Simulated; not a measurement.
## Equation of state of nickel, bcc

Method: DFT, PBE, plane waves (420 eV) with PAW, scalar-relativistic.

The cell is scaled uniformly from the relaxed one, with fractional coordinates and shape fixed. Energies are extrapolated to zero smearing, pressures are those at the given smearing. Magnetic state: spin not included. It is not the lowest magnetic state of this structure.

```csv
V (Å³/atom),E − E₀ (meV/atom),P (GPa)
9.614,117.0,34.11
10.051,46.1,19.96
10.488,9.5,8.79
10.925,0.1,-0.04
11.362,12.1,-7.00
11.799,41.0,-12.49
12.236,83.2,-16.81
```

Q: Fit a third-order Birch-Murnaghan equation.

A: V₀ = 10.88 Å³/atom, B₀ = 199 GPa, B₀′ = 4.9.

Cost: 7 timed runs behind this (PBE equation of state) took 9 to 13 s of wall time each (median 11 s), on one thread (processor not recorded). The program was a development build.
